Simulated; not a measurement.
Level of theory: DFT PBE, scalar-relativistic, plane waves, PAW. Settings: cutoff 420 eV, Γ-centred meshes spaced at most about 0.3 Å⁻¹, and about 0.25 Å⁻¹ or finer for metals (2π included), Gaussian smearing. No spin polarisation.

Temperature and zero-point effects are left out.

Question: Order these relaxed structures of BeS4 by energy, lowest first, with the energy over the lowest of them.
A.

Space group Im-3m (No. 229). a = 5.506 Å, b = 5.506 Å, c = 5.506 Å, α = 90.00°, β = 90.00°, γ = 90.00°
```
atom  site  symmetry       x       y       z
  Be    2a      m-3m  0.0000  0.0000  0.0000
   S    8c      .-3m  0.2500  0.2500  0.7500
```

B.

Space group I-43m (No. 217). a = 5.526 Å, b = 5.526 Å, c = 5.526 Å, α = 90.00°, β = 90.00°, γ = 90.00°
```
atom  site  symmetry       x       y       z
  Be    2a      -43m  0.0000  0.0000  0.0000
   S    8c       .3m  0.2258  0.2258  0.2258
```

C.

Space group C2/m (No. 12). a = 7.388 Å, b = 4.905 Å, c = 6.292 Å, α = 90.00°, β = 106.46°, γ = 90.00°
```csv
atom,site,symmetry,x,y,z
Be,2a,2/m,0.0000,0.0000,0.0000
S,4i,m,0.2381,0.0000,0.9359
S,4h,2,0.5000,0.1951,0.5000
```

D.

Space group P4/mmm (No. 123). a = 5.040 Å, b = 5.040 Å, c = 3.368 Å, α = 90.00°, β = 90.00°, γ = 90.00°
| atom | site | symmetry | x | y | z |
| --- | --- | --- | --- | --- | --- |
| Be | 1c | 4/mmm | 0.5000 | 0.5000 | 0.0000 |
| S | 4k | m.2m | 0.2535 | 0.2535 | 0.5000 |

Answer: C (0 meV/atom), D (60 meV/atom), B (318 meV/atom), A (346 meV/atom). Counting S atoms around Be (those within 1.25 times the shortest such distance or 1.15 times the sum of covalent radii, 1.27 where that leaves under three; a plus sign parts nearer from farther groups; the shortest distance is added where it exceeds 1.18 times the sum of covalent radii): C has Be 2; D has Be 8 from 2.4 Å; B has Be 4+4; A has Be 8 from 2.4 Å. C holds S–S pairs (shortest 1.91 Å) (bonds between like non-metal atoms; other contacts aren't counted). All come from invented guesses. The lowest form computed isn't among them: it has space group Cmmm (No. 65), 28.0 Å³/atom and lies 32 meV/atom below the best shown. Even the lowest of the cells shown lies +0.22 eV/atom against the elements.

For metals, differences of a few meV/atom aren't resolved. No dispersion correction is applied, so the spacing and binding between layers, chains or molecules are poorly described (C2/m, I-43m), and this can change margins and order among such cells. Cells relaxed within their symmetry can be saddle points. Some types were kept out of the candidates beforehand, so the set may lack a known form.
